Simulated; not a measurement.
# Vibrational response of LiGaCl$_{4}$

Theory: DFT PBE, scalar-relativistic, plane waves, PAW. Settings: 420 eV plane-wave cutoff, Γ-centred 4×4×4 mesh, fixed occupations. No spin polarisation. Phonons by linear response, acoustic sum rule imposed.

The cell, relaxed at this level:
```
CELL_PARAMETERS angstrom
0.00000 5.31993 5.31993
5.31993 0.00000 5.31993
5.31993 5.31993 0.00000
ATOMIC_POSITIONS crystal
Li 0.75000 0.75000 0.75000
Ga 0.50000 0.50000 0.50000
Cl 0.14187 0.61938 0.61938
Cl 0.61938 0.14187 0.61938
Cl 0.61938 0.61938 0.14187
Cl 0.61938 0.61938 0.61938
```

The cell was found from a structure generator's guess, not taken from experiment.

Q: Is this structure stable against zone-centre distortions?

A: No: 3 of the 15 optical modes are imaginary.

Q: List the optical modes at Γ without the LO field (i marks imaginary ones).

A:
```
frequency (meV)  degeneracy  IR intensity of the level ((D/Å)²/amu)
           6.5i           3                                    0.00
            8.9           2                                    0.00
            9.0           3                                    5.75
           31.0           3                                   15.02
           42.7           1                                    0.00
           42.9           3                                   13.71
```

Timing: the PBE phonon run behind this took 3.3 min on one thread of Arm Neoverse V1, with a peak memory of 1.3 GiB. Command: `dft run input.yaml --threads 1 --pin off --max-ram 2560MiB --backend cpu --events-out ev --progress --plain --runs-dir out`. The host was shared, and the program was a development build.
